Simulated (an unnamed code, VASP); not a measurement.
# One calculation of AlP3, two programs

```
CELL_PARAMETERS angstrom
4.60750 0.00000 0.00000
-2.30375 3.99021 0.00000
0.00000 0.00000 7.21720
ATOMIC_POSITIONS crystal
Al 0.00000 0.00000 0.00000
Al 0.00000 0.00000 0.50000
P 0.38187 0.00000 0.25000
P 0.38187 0.38187 0.75000
P 0.00000 0.38187 0.25000
P 0.61813 0.00000 0.75000
P 0.61813 0.61813 0.25000
P 0.00000 0.61813 0.75000
```

Alike in both runs: task relaxation of cell and atoms; functional PBE; k mesh 6 × 6 × 4; occupations gaussian, width 0.1 eV; no spin polarisation.

|  | VASP | unnamed code |
| --- | --- | --- |
| version | VASP 6.6.1 | unnamed code |
| potentials or method | VASP PAW PBE potentials, release 64 (Al, P) | scalar-relativistic, plane waves, PAW |
| plane-wave cutoff (eV) | 600 | 420 |
| valence electrons in the cell | 36 | 36 |

VASP gave:

- gap on the k mesh at the Fermi level, each at its own relaxed structure (eV): none
- relaxed volume (Å³/atom): 16.75
- relaxed cell length with the largest relative difference (Å): 7.137
- energy change over the relaxation (meV/atom): -4

Problem. Estimate the unnamed code's values.

Solution. gap on the k mesh at the Fermi level, each at its own relaxed structure (eV): none; relaxed volume (Å³/atom): 16.75; relaxed cell length with the largest relative difference (Å): 7.133; energy change over the relaxation (meV/atom): -4.

A gap of «none» marks a metal or a gap that the smearing closes.
